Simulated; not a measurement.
## Two states of NiPtF₆

```
CELL_PARAMETERS angstrom
4.98041 -0.11196 0.02770
-2.58717 4.46542 -0.06212
-2.49690 1.47424 4.65718
ATOMIC_POSITIONS crystal
F 0.50794 0.50572 0.49461
Ni 0.20691 0.09220 0.72328
F 0.87401 0.36598 0.76550
F 0.64612 0.74614 0.75634
F 0.73781 0.88082 0.27158
F 0.12306 0.63966 0.21771
F 0.41231 0.21087 0.30816
Pt 0.02564 0.03021 0.04378
```

Method: PBE, with U_eff = 1.39 eV on Ni d (all-electron-ortho-atomic projectors); PAW, plane waves to 420 eV, 5×4×4 Γ-centred mesh, fermi-dirac occupations (width 0.1 eV), atoms fixed.

State A: Ni2 up (collinear spin). State B: no moments (no spin polarisation).

Q: Compare the two self-consistent states.

A: State A is lower by 54.7 meV an atom at zero smearing; in free energy at this smearing B lies +45.5 meV an atom from A.

```tsv
state	free energy (meV/atom)	largest moment in a small sphere (μB)	net moment (μB/cell)	gap on mesh (eV)	pressure (GPa)	largest force (eV/Å)
A	0.0	1.12	1.89	metal	12.9	4.87
B	45.5	0.00	0.00	metal	11.3	4.40
```

Origin: a cell with a point defect, so it need not be a known compound. Caveats: another magnetic order, which this cell may not hold, can open a gap; the k mesh is coarse if the cell is a metal; atoms or cell far from equilibrium.

Of two timed runs behind this (inputs of 8 atoms), the shorter needed 39 s of wall time and the longer 2.9 min, on one thread (processor not recorded). The program was a development build.
